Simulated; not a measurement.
Method: DFT PBE, scalar-relativistic, plane waves, PAW. All cells share a 420 eV cutoff and Γ-centred k meshes spaced at most about 0.3 Å⁻¹ (2π included). No spin polarisation in the final relaxations.

These are static total energies at zero pressure.

Compare these two cells of Zr2TiO6, each relaxed at this level.

A.

Space group C2 (No. 5). a = 14.923 Å, b = 3.240 Å, c = 4.914 Å, α = 90.00°, β = 92.71°, γ = 90.00°
| atom | site | symmetry | x | y | z |
| --- | --- | --- | --- | --- | --- |
| Zr | 4c | 1 | 0.3460 | 0.0070 | 0.4932 |
| Ti | 2a | 2 | 0.0000 | 0.9122 | 0.0000 |
| O | 4c | 1 | 0.4398 | 0.0179 | 0.1869 |
| O | 4c | 1 | 0.2783 | 0.5095 | 0.3103 |
| O | 4c | 1 | 0.0932 | 0.0095 | 0.2855 |

B.

Space group C2/m (No. 12). a = 14.940 Å, b = 3.191 Å, c = 4.897 Å, α = 90.00°, β = 92.13°, γ = 90.00°
```csv
atom,site,symmetry,x,y,z
Zr,4i,m,0.3465,0.0000,0.9838
Ti,2c,2/m,0.0000,0.0000,0.5000
O,4i,m,0.4413,0.0000,0.6793
O,4i,m,0.2778,0.5000,0.8052
O,4i,m,0.0928,0.0000,0.7903
```

Question: Which form is favoured at zero pressure, and by what margin per atom?

Answer: A is lower, by 14 meV/atom. The two are nearly one structure: a small distortion parts them. A has space group C2 (No. 5), 13.2 Å³/atom and a gap of 3.24 eV on its mesh; B has space group C2/m (No. 12), 13.0 Å³/atom and a gap of 2.38 eV. Counting O atoms around Ti and Zr (those within 1.25 times the shortest such distance or 1.15 times the sum of covalent radii, 1.27 where that leaves under three; a plus sign parts nearer from farther groups), A has Zr 6, Ti 4+2 and B has Zr 6, Ti 6. Both come from invented guesses.

Kohn–Sham gaps at this level usually fall short of measured ones. Cells relaxed within their symmetry can be saddle points. The C2 cell of Zr2TiO6 came from shaking the C2/m one.

Timing: of two of the runs behind this (PBE cell relaxation; inputs of 9 atoms), the shorter took 31 s of wall time and the longer 41 s, on 4 threads of Arm Neoverse V2. Launch command: `dft run input.yaml --threads 4 --pin off --max-ram 8192MiB --backend cpu --events-out ev --progress --plain --runs-dir out`. The hosts were shared with other jobs. The program was a development build.
